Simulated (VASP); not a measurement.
## VASP 6.6.1 run: AlP

INCAR

```
EDIFFG = -5E-3
ISIF = 3
LWAVE = .FALSE.
IBRION = 2
SIGMA = 0.1
ENCUT = 600
ISMEAR = -1
GGA = PE
EDIFF = 1E-5
LASPH = .TRUE.
NBANDS = 11
NELM = 80
LCHARG = .FALSE.
PREC = Accurate
NSW = 40
LREAL = .FALSE.
```

KPOINTS

```
KPOINTS created by Atomic Simulation Environment
0
Gamma
8 8 8
0 0 0
```

POSCAR

```
Al P
 1.0000000000000000
     0.0000000000000000    2.5724418594000000    2.5724418594000000
     2.5724418594000000    0.0000000000000000    2.5724418594000000
     2.5724418594000000    2.5724418594000000    0.0000000000000000
 Al  P
   1   1
Cartesian
  0.0000000000000000  0.0000000000000000  0.0000000000000000
  1.2862209297000000  1.2862209297000000  1.2862209297000000
```

The recommended PBE PAW datasets give the neutral cell 8 valence electrons.

Command

```
mpirun -np 1 vasp_std
```

Problem. Predict the outcome of this run.

Solution. It converged. Results: relaxed cell vector lengths 3.893, 3.893, 3.893 Å; relaxed cell volume 41.72 Å³.

OSZICAR

```
N       E                     dE             d eps       ncg     rms          rms(c)
DAV:   1     0.162232989426E+02    0.16223E+02   -0.34473E+03   638   0.643E+02
DAV:   2    -0.934916105107E+01   -0.25572E+02   -0.23980E+02   809   0.104E+02
DAV:   3    -0.102895215098E+02   -0.94036E+00   -0.93879E+00   808   0.192E+01
DAV:   4    -0.102974555077E+02   -0.79340E-02   -0.79332E-02   752   0.206E+00
DAV:   5    -0.102976008349E+02   -0.14533E-03   -0.14533E-03   805   0.262E-01    0.539E+00
DAV:   6    -0.993221819343E+01    0.36538E+00   -0.57424E-01   719   0.302E+00    0.357E+00
DAV:   7    -0.986169163765E+01    0.70527E-01   -0.28802E-01   762   0.227E+00    0.170E+00
DAV:   8    -0.986191416185E+01   -0.22252E-03   -0.16835E-02   746   0.685E-01    0.186E-01
DAV:   9    -0.986179838257E+01    0.11578E-03   -0.69527E-04   746   0.150E-01    0.664E-02
DAV:  10    -0.986187986356E+01   -0.81481E-04   -0.11443E-04   734   0.599E-02    0.117E-02
...
DAV:   3    -0.103763457935E+02    0.43755E-05   -0.11511E-05   340   0.143E-02
  20 F= -.10376346E+02 E0= -.10376339E+02  d E =-.119880E-04
       N       E                     dE             d eps       ncg     rms          rms(c)
DAV:   1    -0.103763628175E+02   -0.12649E-04   -0.17525E-04   707   0.618E-02    0.184E-02
DAV:   2    -0.103763569934E+02    0.58241E-05   -0.13503E-05   371   0.161E-02
  21 F= -.10376357E+02 E0= -.10376350E+02  d E =-.231879E-04
       N       E                     dE             d eps       ncg     rms          rms(c)
DAV:   1    -0.103763579377E+02    0.48798E-05   -0.89775E-06   370   0.153E-02    0.490E-03
DAV:   2    -0.103763573719E+02    0.56587E-06   -0.12636E-06   319   0.540E-03
  22 F= -.10376357E+02 E0= -.10376351E+02  d E =-.235664E-04
```

| ionic step | ΔE (meV/atom) | volume (Å³) | largest force (eV/Å) | pressure (GPa) | electronic steps |
| --- | --- | --- | --- | --- | --- |
| 1 | 0.0 | 34.05 | 0.000 | 25.51 | 11 |
| 2 | -126.9 | 49.22 | 0.000 | -9.60 | 8 |
| 3 | -257.2 | 41.82 | 0.000 | -0.21 | 7 |
| 4 | -257.2 | 41.66 | 0.000 | 0.12 | 4 |
| 5 | -257.2 | 41.66 | 0.000 | 0.13 | 2 |
| 6 | -257.2 | 41.66 | 0.000 | 0.13 | 2 |
| 7 | -257.2 | 41.66 | 0.000 | 0.13 | 2 |
| 16 | -257.2 | 41.67 | 0.000 | 0.12 | 2 |
| 17 | -257.2 | 41.67 | 0.000 | 0.11 | 2 |
| 18 | -257.2 | 41.69 | 0.000 | 0.09 | 2 |
| 19 | -257.2 | 41.71 | 0.000 | 0.05 | 2 |
| 20 | -257.2 | 41.77 | 0.000 | -0.08 | 3 |
| 21 | -257.2 | 41.73 | 0.000 | -0.06 | 2 |
| 22 | -257.2 | 41.72 | 0.000 | -0.02 | 2 |

 The volume moved far on the plane waves of the start cell, so a restart from CONTCAR is due.

On sound settings the PBE relaxation ends at 41.73 Å³.

Time and hardware: the VASP run behind this (2 atoms in its input) needed 55 s of wall time on one MPI rank of Intel Xeon Platinum 8488C. The host was shared with other jobs, which can slow a run.
